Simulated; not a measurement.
ZrTiO₄ on the sites of the anatase structure (relaxed group I-4m2) was relaxed with 3 functionals, cell and atoms free, the symmetry of the start kept (meshes: PBE 8×8×8, r2SCAN 8×8×8, PBEsol 8×8×8). All values are calculated for a non-magnetic cell, which may be hypothetical.

The PBEsol result:
```
CELL_PARAMETERS angstrom
-1.94187 1.94187 5.06804
1.94187 -1.94187 5.06804
1.94187 1.94187 -5.06804
ATOMIC_POSITIONS crystal
Zr 0.00000 0.00000 0.00000
Ti 0.75000 0.25000 0.50000
O 0.94370 0.44370 0.50000
O 0.21397 0.21397 0.00000
O 0.55630 0.05630 0.50000
O 0.78603 0.78603 0.00000
```

Space group I-4m2 (No. 119), tetragonal; conventional cell a = 3.884 Å, c = 10.136 Å, 12.74 Å³ an atom. Around Zr lie 6 O at 2.02–2.17 Å; around Ti lie 6 O at 1.96–1.98 Å; around O lie 1 Ti at 1.96 Å and 2 Zr at 2.02 Å; around O lie 2 Ti at 1.98 Å and 1 Zr at 2.17 Å.

Q: Order the functionals by the relaxed volume, smallest first.
A. r2SCAN
B. PBE
C. PBEsol

A: C (12.74 Å³/atom), A (12.86 Å³/atom), B (13.10 Å³/atom).

Q: What lattice does r2SCAN give?

A: a = 3.895 Å, c = 10.171 Å; the volume differs by +1.0 % from PBEsol's. Around Zr lie 6 O at 2.03–2.18 Å; around Ti lie 6 O at 1.97–1.98 Å; around O lie 1 Ti at 1.97 Å and 2 Zr at 2.03 Å (further sites aren't listed).

Q: How does the cell change with PBE?

A: a = 3.917 Å, c = 10.249 Å; the volume differs by +2.9 % from PBEsol's. Zr has 6 O at 2.04–2.19 Å; Ti has 6 O at 1.98–1.99 Å; O has 1 Ti at 1.98 Å and 2 Zr at 2.04 Å (further sites aren't listed).

Q: Held at the r2SCAN cell, what mean stress does PBE find, and does its sign point to its own minimum?

A: Yes. PBE +3.59 GPa, and its relaxed volume is +1.9 % from r2SCAN's. Compression counts positive, so a positive stress asks for a larger cell.

Wall times with 6 atoms in the input: PBE band structure, 16 s; PBEsol relaxation, 30 s; PBE relaxation, 35 s; r2SCAN relaxation, 45 s. They ran on 2 threads of AMD EPYC 7R13 (Zen 3). Launch command: `dft run input.yaml --threads 2 --pin off --max-ram 29491MiB --backend cpu --events-out ev --progress --plain --runs-dir out`. This isn't a like-for-like benchmark. The hosts were shared, and the program was a development build.
